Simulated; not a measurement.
Space group F-43m (No. 216). a = 6.216 Å, b = 6.216 Å, c = 6.216 Å, α = 90.00°, β = 90.00°, γ = 90.00°
```json
{"atom": "Ga", "site": "4a", "symmetry": "-43m", "x": "0.0000", "y": "0.0000", "z": "0.0000"}
{"atom": "Sb", "site": "4c", "symmetry": "-43m", "x": "0.2500", "y": "0.2500", "z": "0.2500"}
```

Equation of state of this GaSb structure (not necessarily the ground state), with shape and atoms relaxed at each volume where symmetry leaves them free. The calculation used DFT PBE, scalar-relativistic, plane waves, PAW.

Settings: cutoff 420 eV, Γ-centred mesh 12×12×12 on the computed 2-atom cell, Gaussian smearing of 0.10 eV; no spin polarisation.

```
V (Å³/atom)  E − E(largest V) (meV/atom)  P (GPa)  gap on mesh (eV)
     26.418                        40.11     7.67              0.58
     27.318                         4.11     5.21              0.37
     28.219                       -19.15     3.14              0.14
     29.119                       -31.81     1.42              0.00
     30.020                       -35.54    -0.05              0.00
     30.921                       -31.74    -1.27              0.00
     31.821                       -21.61    -2.30              0.00
     33.022                         0.00    -3.41              0.00
```

Q: Fit a third-order Birch–Murnaghan equation, E = E0 + (9V0B0/16)·[(x − 1)³B0' + (x − 1)²(6 − 4x)] with x = (V0/V)^(2/3), to E(V).

A: V0 = 29.99 Å³/atom, B0 = 45 GPa, B0' = 4.8.

Spin-orbit coupling is left out, which matters for the bands of heavy elements.

The cell was reached from a generator's guess, though it ends in a space group that the part of the Crystallography Open Database at hand lists for this formula.

Of two of the runs behind this (PBE cell relaxation; inputs of 2 atoms), the shorter took 6.6 s of wall time and the longer 19 s, on one thread of Intel Xeon 6975P-C (Granite Rapids). Launch command: `dft run input.yaml --threads 1 --pin off --max-ram 2560MiB --backend cpu --events-out ev --progress --plain --runs-dir out`. The hosts were shared, and the program was a development build.
